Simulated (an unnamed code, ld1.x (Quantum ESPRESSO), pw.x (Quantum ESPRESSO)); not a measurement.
## mercury: does the TM potential hold in the solid?

```json
{
  "Element": "mercury",
  "Generator": "ld1.x (Quantum ESPRESSO) 7.5",
  "Type": "norm-conserving Troullier–Martins (Kleinman–Bylander form)",
  "Functional": "PBE",
  "Relativity": "scalar-relativistic",
  "Frozen core": "[Xe] 4f14",
  "Valence charge": "12",
  "Reference configuration": "5d10 6s2 6p0",
  "Partial waves": "6p (bound, empty): rc 3.45 bohr; 5d (bound): rc 1.60 bohr; 6s (bound): rc 2.35 bohr",
  "Local potential": "the s channel",
  "Core correction": "Bessel-smoothed model core, default radius (core density twice the valence density)"
}
```

Crystal test: bcc Hg in pw.x 7.5, no spin, 12³ k-points, Fermi–Dirac smearing 0.01 Ry, cutoffs 100/400 Ry. The reference is all-electron LAPW (unnamed code) with the same functional, mesh and smearing; V0 and B0 come from Birch–Murnaghan fits to the pressures at five volumes. Errors are pseudo minus all-electron; Δ is the rms difference of the E(V) curves that follow from these fits, minima aligned, over ±6 % about the mean V0. Mesh and smearing are coarse, so the numbers serve the comparison and aren't converged zero-temperature values; the lattice is a test structure that the element need not adopt.

```csv
V (Å³/atom),P all-electron (GPa),P pseudo (GPa)
27.341,0.77,1.15
28.061,0.39,0.72
28.780,0.10,0.40
29.500,-0.11,0.15
30.219,-0.27,-0.04
```

All-electron: a0 = 3.875 Å (V0 = 29.09 Å³/atom), B0 = 8.9 GPa.

Pseudopotential: mean pressure error (GPa): +0.30; a0 (Å): 3.916; a0 error (%): +1.07; B0 error (%): -19.2; Δ (meV/atom): 1.7. The largest radius (3.45 bohr) exceeds half the bond length (3.16 bohr), so the spheres overlap, which is one possible source of error among others. This is a poor potential for the solid.

Question: At the middle volume, how do free energy and pressure move when the wave cutoff is lowered (ecutrho kept at four times it)?

Answer:

```tsv
cutoff (Ry)	shift of F (meV/atom)	shift of P (GPa)
45	+154.8	-7.92
60	+22.4	-0.05
80	+6.1	-0.15
```

The run at the middle volume (72 k-points, 7 iterations) took about 27 s on one core of a shared host (Intel(R) Xeon(R) 6975P-C, 192 threads, 378 GiB, load 102).
